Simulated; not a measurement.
**SbTeAu, relaxation**

input.yaml:

```yaml
crystal:
  lattice:
    - [6.928946, 0.0, 0.0]
    - [0.0, 7.223803, 0.0]
    - [-1.92504, 0.0, 6.598937]
  atoms:
    - { symbol: Te, position: [0.672, 0.1301, 0.991] }
    - { symbol: Te, position: [0.328, 0.6301, 0.509] }
    - { symbol: Te, position: [0.328, 0.8699, 0.009] }
    - { symbol: Te, position: [0.672, 0.3699, 0.491] }
    - { symbol: Au, position: [0.4654, 0.1395, 0.237] }
    - { symbol: Au, position: [0.5346, 0.6395, 0.263] }
    - { symbol: Au, position: [0.5346, 0.8605, 0.763] }
    - { symbol: Au, position: [0.4654, 0.3605, 0.737] }
    - { symbol: Sb, position: [0.1758, 0.0857, 0.3892] }
    - { symbol: Sb, position: [0.8242, 0.5857, 0.1108] }
    - { symbol: Sb, position: [0.8242, 0.9143, 0.6108] }
    - { symbol: Sb, position: [0.1758, 0.4143, 0.8892] }
  symmetry: { tolerance: 0.0003 }
kpoints:
  mp_grid: { grid: [4, 4, 4], shift: [0, 0, 0] }
magnetization:
  spin_polarized: false
scf:
  occupations: { method: methfessel_paxton, width: 0.0113 }
  lower_state_search: "off"
hamiltonian:
  pseudopotentials: { kind: paw }
  xc: pbe
basis:
  ecutwfc: 420
  fft_grid_basis: typed
relax:
  max_steps: 60
  cell: { p_target: 0.0 }
output:
  forces: true
  stress: true
  eigenvalues: true
  bader: true
  populations: true
  elf: true
  write_potential: true
  volumetric_format: npy
  dos:
    e_range: [-12, 8]
    de: 0.05
    projected: { site_lists: { Au: [Au], Sb: [Sb], Te: [Te] } }
  write_density: true
checkpoint:
  read: saved_state
```

The command:

```bash
dft run input.yaml --threads 2 --pin off --max-ram 2560MiB --backend cpu --events-out ev --progress --plain --runs-dir out
```

Origin of the cell: a known structure type with other elements, at an estimated volume, so it need not be a known compound.

The saved state is a converged single point of the same cell.

Steps («new basis» is an SCF on plane waves selected anew at the same cell):

```csv
step,ΔF (meV/atom),max force component (eV/Å),P (GPa),volume (Å³),SCF iterations,step was
1,0.0,4.004,14.50,330.30,8,accepted
2,-308.3,0.993,0.86,356.09,8,accepted
3,-389.3,0.716,0.81,336.93,8,accepted
4,-467.7,0.676,1.48,322.93,7,accepted
5,-517.4,0.495,1.01,321.27,7,accepted
6,-552.9,0.205,1.08,324.90,7,accepted
7,-567.0,0.137,-0.52,337.25,8,accepted
8,-562.1,0.220,1.73,328.65,7,rejected
9,-571.1,0.072,-0.14,334.94,10,accepted
10,-573.2,0.074,0.38,332.29,7,accepted
11,-576.4,0.079,0.43,331.72,7,accepted
12,-576.3,0.169,0.32,329.19,7,rejected
13,-578.3,0.041,-0.09,331.47,11,accepted
14,-578.5,0.060,0.09,330.45,7,accepted
15,-576.5,0.136,0.33,327.31,8,rejected
16,-578.8,0.060,0.21,330.30,12,accepted
17,-579.5,0.040,0.08,330.07,6,accepted
18,-579.8,0.100,-0.05,329.63,7,accepted
19,-580.4,0.055,-0.20,330.73,6,accepted
20,-580.8,0.031,-0.30,335.38,7,accepted
21,-581.7,0.047,0.15,333.34,7,accepted
22,-585.8,0.131,1.00,330.54,8,accepted
23,-595.8,0.243,1.23,332.48,7,accepted
24,-613.5,0.388,1.06,335.31,8,accepted
25,-638.7,0.082,1.28,340.12,8,accepted
26,-617.1,1.021,0.53,352.71,7,rejected
27,-647.7,0.110,0.55,353.70,12,accepted
28,-651.0,0.123,0.74,361.81,7,accepted
29,-626.0,0.456,-2.55,392.54,7,rejected
30,-653.0,0.040,-0.08,372.17,11,accepted
31,-653.5,0.012,0.03,371.57,7,accepted
32,-653.2,0.061,-0.14,373.88,7,rejected
33,-653.6,0.006,0.02,372.59,10,accepted
34,-653.6,0.001,0.00,373.45,9,accepted
35,-663.0,0.013,0.54,373.45,8,new basis
36,-665.4,0.076,0.19,379.44,6,accepted
37,-665.8,0.029,0.01,378.68,6,accepted
38,-665.9,0.003,0.02,377.46,6,accepted
39,-665.9,0.003,0.01,377.46,6,new basis
```

The starting structure.

Space group P2_1/c (No. 14); the run's cell has a = 6.929 Å, b = 7.224 Å, c = 6.874 Å, α = 90.00°, β = 106.26°, γ = 90.00°. Shortest distances: Au–Te 2.50 Å, Au–Sb 2.54 Å, Te–Te 3.07 Å, Sb–Sb 3.44 Å, Sb–Te 3.45 Å.

After:

Space group P2_1/c (No. 14); the run's cell has a = 7.279 Å, b = 6.584 Å, c = 8.350 Å, α = 90.00°, β = 109.40°, γ = 90.00°. Shortest distances: Au–Sb 2.70 Å, Au–Te 2.78 Å, Sb–Te 2.86 Å, Sb–Sb 3.24 Å, Au–Au 3.30 Å.

```yaml
crystal:
  lattice:
    - [7.26924, 0.00000, -0.36863]
    - [0.00000, 6.58405, 0.00000]
    - [-2.37066, 0.00000, 8.00671]
  atoms:
    - { symbol: Te, position: [0.77962, 0.05491, 0.08385] }
    - { symbol: Te, position: [0.22038, 0.55491, 0.41615] }
    - { symbol: Te, position: [0.22038, 0.94509, 0.91615] }
    - { symbol: Te, position: [0.77962, 0.44509, 0.58385] }
    - { symbol: Au, position: [0.49778, 0.00205, 0.23846] }
    - { symbol: Au, position: [0.50222, 0.50205, 0.26154] }
    - { symbol: Au, position: [0.50222, 0.99795, 0.76154] }
    - { symbol: Au, position: [0.49778, 0.49795, 0.73846] }
    - { symbol: Sb, position: [0.26471, 0.98681, 0.43140] }
    - { symbol: Sb, position: [0.73529, 0.48681, 0.06860] }
    - { symbol: Sb, position: [0.73529, 0.01319, 0.56860] }
    - { symbol: Sb, position: [0.26471, 0.51319, 0.93140] }
```

```
Free energy lowered by  : 665.9 meV/atom
Volume change           : 14.28 %
Final pressure          : 0.01 GPa
Relaxation steps listed : 39
Gap on the mesh         : 0.21 eV
```

Caveats: no dispersion correction, so spacings can come out too large where layers or molecules are weakly bound; no spin-orbit coupling, though heavy elements are present; the relaxation held the start's symmetry, so the end may be a saddle point.

The run took 62 min on 2 threads of Arm Neoverse N1, with other jobs on the host, peak memory 1.4 GiB, from a saved density.
